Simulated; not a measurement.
Consider a crystal of BeCdO2 in space group Pna2_1 (No. 33), with Be on 4a; Cd on 4a; O on 4a and 4a. The guess for BeCdO2 was proposed by analogy with related compounds.

The calculation used DFT PBE, scalar-relativistic, plane waves, PAW. Cutoff 420 eV, Γ-centred mesh, Gaussian smearing, no spin polarisation.

The zero of energy is the elements' standard structures at the same level (O₂ as a molecule); no fitted shifts are applied.

Question: Which cell and coordinates does it relax to?

Answer:

Space group Pna2_1 (No. 33). a = 5.290 Å, b = 6.463 Å, c = 5.071 Å, α = 90.00°, β = 90.00°, γ = 90.00°
| atom | site | symmetry | x | y | z |
| --- | --- | --- | --- | --- | --- |
| Be | 4a | 1 | 0.4371 | 0.6250 | 0.5031 |
| Cd | 4a | 1 | 0.9090 | 0.3778 | 0.4967 |
| O | 4a | 1 | 0.1263 | 0.6715 | 0.4341 |
| O | 4a | 1 | 0.5286 | 0.4243 | 0.3241 |

Be has 4 O at 1.66–1.71 Å; around Cd lie 4 O at 2.21–2.25 Å; O on its first site is surrounded by 2 Be at 1.69–1.71 Å and 2 Cd at 2.24–2.25 Å; around O on its second site lie 2 Be at 1.66–1.67 Å and 2 Cd at 2.21–2.23 Å. Another local minimum with the same sites may exist.

Question: Where does its energy lie, and is it a metal?

Answer: The energy over the elements is −1.804 eV/atom. The gap on the 6×4×6 mesh of the 16-atom cell is 1.41 eV. Whether it is stable depends on the other phases of the system, which aren't compared here.

The last run used Gaussian smearing of 0.02 eV. Kohn–Sham gaps at this level usually fall short of measured ones. A later test with randomly moved atoms came back to the same energy, though modes that don't fit the test's cell weren't probed.

Of two of the runs behind this (PBE cell relaxation; inputs of 16 atoms), the shorter took 1.8 min of wall time and the longer 6.9 min, on one thread of Intel Xeon at 2.7 GHz. Launch command: `dft run input.yaml --threads 1 --pin off --max-ram 2560MiB --backend cpu --events-out ev --progress --plain --runs-dir out`. The hosts were shared, so the times are rough. The program was a development build.
